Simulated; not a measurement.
# Settings compared: MnAu

Run with:

```bash
dft run input.yaml --threads 1 --pin off --max-ram 2560MiB --backend cpu --events-out ev --progress --plain --runs-dir out
```

input.yaml:

```yaml
crystal:
  lattice:
    - [3.799682, 0.0, 0.0]
    - [-1.899841, 3.290622, 0.0]
    - [0.0, 0.0, 5.407919]
  atoms:
    - { symbol: Mn, position: [0.0, 0.0, 0.0] }
    - { symbol: Mn, position: [0.0, 0.0, 0.5] }
    - { symbol: Au, position: [0.33333, 0.66667, 0.25] }
    - { symbol: Au, position: [0.66666, 0.33333, 0.75] }
  symmetry: { tolerance: 0.0003 }
kpoints:
  mp_grid: { grid: [6, 6, 4], shift: [0, 0, 0] }
magnetization:
  spin_polarized: false
scf:
  occupations: { method: fermi_dirac }
hamiltonian:
  pseudopotentials: { kind: paw }
  xc: pbe
basis:
  ecutwfc: 420
output:
  forces: true
  stress: true
  eigenvalues: true
```

Origin of the cell: a known structure type with other elements, at an estimated volume, so it need not be a known compound.

The smearing width isn't typed, so it takes its default of 0.1 eV.

Output of this run (shortened):

```
Warning: the atoms were moved onto the symmetric positions of the space group found under crystal.symmetry.tolerance 3.0e-4 (fractional; no operation is sought that the atoms, as they stand i […]
Pseudopotentials: kind: paw
Pseudopotential: Mn, paw, valence charge 15, recommended cutoff 420 eV (normal), Mn.paw
Pseudopotential: Au, paw, valence charge 19, recommended cutoff 420 eV (normal), Au.paw
Functional definition: PBE
  exchange = pbe_x(kappa = kappa, mu = beta*pi^2/3)
  correlation = pbe_c(beta = beta)
Crystal: 4 atoms, lattice volume = 67.617 Å³
Basis set: ecut = 420 eV, 1291 PW (Γ), exchange–correlation on 54×54×80 points (8 copies of the dense FFT grid, shifted against one another)
Bands: 41, of which v1, the nominal top of the filled ones, is band 34 counted from 1 (33 counted from 0)
Symmetry: 24 space group operations
Space group: P63/mmc (ITA 194), of the structure as read, at distance tolerance 1.2e-3 Å
[… 5 lines left out …]
Initial density: superposition of atomic densities (neutral atoms: chi_scale 0, normalization atom), corrected by the library's trained network
Functional: x = pbe(κ = 0.804, μ = 0.219515), c = pbe(β = 0.066725)
SCF iter   1: F=—  HF=-34092.600558 eV  Δρ=7.44e-3  dr2=1.36e-2
SCF iter   2: F=—  HF=-34092.599797 eV  Δρ=3.40e-3  dr2=4.67e-3
SCF iter   3: F=—  HF=-34092.599257 eV  Δρ=1.66e-3  dr2=8.67e-4
SCF iter   4: F=—  HF=-34092.599095 eV  Δρ=3.46e-4  dr2=1.20e-4
SCF iter   5: F=—  HF=-34092.599075 eV  Δρ=1.79e-4  dr2=2.11e-5
SCF iter   6: F=—  HF=-34092.599066 eV  Δρ=3.36e-5  dr2=5.08e-7
SCF iter   7: F=-34092.599066 eV  HF=-34092.599066 eV  Δρ=9.47e-6  dr2=5.02e-8
SCF 1 converged in 7 iterations: F = -34092.599066 eV  dr2 = 5.02e-8
SCF converged after 7 iterations
Free energy (F): -34092.599066 eV
Harris-Foulkes:  -34092.599066 eV  (|F-HF|=2.32e-9)
Internal energy: -34092.284748 eV  (E = F + TS)
E sigma→0 (E₀):  -34092.441907 eV
Entropy (-TS):   -0.314318 eV (-78.579 meV/atom)
Fermi energy:    16.327324 eV
--- Per-component energies (eV) ---
  E_band       = -1020.717905
  E_kinetic    = 1818.502098
  E_local      = -7943.110322  (includes V_loc(G=0)·N_el)
  E_nonlocal   = 628.029401
  E_hartree    = 3317.889884
  E_xc         = -682.680203
  E_vxc        = -840.558882  (∫ρ·V_xc dr)
  E_paw        = -22011.115238  (= ΣΔE_a)
  E_vpaw       = -1319.360431  (= ΣTr[D̂ρ^β])
  E_aug_tail   = 0.002788  (compensation charges beyond the density's cutoff)
  E_ewald      = -9219.803156
  E_smearing   = -0.314318  (= −TS)
  Σ components = -34092.599066   (vs F -34092.599066, Δ=0.00e0)
--- Forces (eV/Å), atoms counted from 1 ---
  atom   1  Mn     0.000000     0.000000    -0.000000
  atom   2  Mn     0.000000     0.000000     0.000000
  atom   3  Au    -0.000000     0.000000     0.000000
  atom   4  Au     0.000000    -0.000000     0.000000
  max |Σ_I F_I| component: 1.85e-17 eV/Å
--- Stress (GPa, compression-positive) ---
        0.064133      -0.000000       0.000000
       -0.000000       0.064133       0.000000
        0.000000       0.000000     -11.530708
  P = ⅓ Tr σ = -3.8008 GPa (-38.008 kbar)
```

The same input was run again with these changes:

1. `basis.ecutwfc` 420 → "58.8 Ry"
2. `scf.occupations.method` fermi_dirac → methfessel_paxton; `scf.occupations.width` default → 0.05; `basis.ecutrho_ratio` default → 12
3. `hamiltonian.dispersion` default → d4

```csv
run,end,SCF iterations,P (GPa),max force component (eV/Å),moment (μB),ΔE(σ→0) (meV/atom)
base,converged,7,-3.80,0.000,–,0
1,converged,7,-3.82,0.000,–,-1.71
2,converged,7,-4.34,0.000,–,2.69
3,converged,7,-7.66,0.000,–,–
```

Energies are compared only where functional, datasets, charge and starting cell are the same.

Caveats of the base run: no spin polarisation, so a magnetic state may lie lower; no spin-orbit coupling, though heavy elements are present; the k mesh is coarse if the cell is a metal.

Time of the base run: 3.1 s on 1 thread of Arm Neoverse V1 (shared host), peak memory 0.35 GiB, from the program's own first density.
